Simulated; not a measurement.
All numbers below come from DFT PBE, scalar-relativistic, plane waves, PAW. All cells share a 420 eV cutoff and Γ-centred k meshes spaced at most about 0.3 Å⁻¹ (2π included). No spin polarisation.

Each guess is relaxed in cell and atoms at zero pressure, on a coarse mesh first where it starts far from rest and then on a converged one. The steps can't lower the symmetry of the start, but it can rise. Energies are static (0 K, no zero-point motion).

Two unrelaxed guesses for SiGe₂C₃:

Guess 1.

Space group P6_3mc (No. 186). a = 3.510 Å, b = 3.510 Å, c = 17.285 Å, α = 90.00°, β = 90.00°, γ = 120.00°
```
atom  site  symmetry       x       y       z
  Si    2b       3m. 0.3333  0.6667  0.4999
  Ge    2b       3m. 0.3333  0.6667  0.1665
  Ge    2b       3m. 0.3333  0.6667  0.8332
   C    2b       3m. 0.3333  0.6667  0.2918
   C    2b       3m. 0.3333  0.6667  0.6251
   C    2b       3m. 0.3333  0.6667  0.9585
```

Guess 2.

Space group P3m1 (No. 156). a = 3.516 Å, b = 3.516 Å, c = 8.612 Å, α = 90.00°, β = 90.00°, γ = 120.00°
```tsv
atom	site	symmetry	x	y	z
Si	1b	3m.	0.3333	0.6667	0.6667
Ge	1a	3m.	0.0000	0.0000	0.0000
Ge	1c	3m.	0.6667	0.3333	0.3333
C	1a	3m.	0.0000	0.0000	0.7500
C	1b	3m.	0.3333	0.6667	0.4167
C	1c	3m.	0.6667	0.3333	0.0833
```

Problem. Which guess leads to the lower structure, and by how much?

Solution. Guess 2 ends lower, by 4 meV/atom. Guess 1: P6_3mc at 15.4 Å³/atom → P6_3mc at 11.6 Å³/atom; Guess 2: P3m1 at 15.4 Å³/atom → P3m1 at 11.6 Å³/atom. Counting C atoms around Ge and Si (those within 1.25 times the shortest such distance or 1.15 times the sum of covalent radii), the end of guess 1 and the end of guess 2 both have Si 4, Ge 4. End of guess 1. Conventional cell: a = 3.195 Å, c = 15.779 Å. Si is surrounded by 4 C at 1.90–1.94 Å; Ge on its first site has 4 C at 1.97–2.00 Å; C on its first site has 4 Ge at 1.97–2.00 Å; 3 more sites not described. End of guess 2. Conventional cell: a = 3.204 Å, c = 7.853 Å. Si has 4 C at 1.89–1.94 Å; around Ge on its first site lie 4 C at 1.97–2.01 Å; C on its first site has 3 Si at 1.94 Å and 1 Ge at 2.01 Å; 3 more sites not described.

Cells without such a test can be saddle points. Shaken at random and relaxed again, the end of guess 2 came back. Neither end is the lowest form computed: that has Si and Ge ordered on wurtzite sites, space group R3 (No. 146) and lies 3 meV/atom below the better end. Even the lowest of the cells shown lies +0.24 eV/atom against the elements. Some types were kept out of the candidates beforehand, so the set may lack a known form.
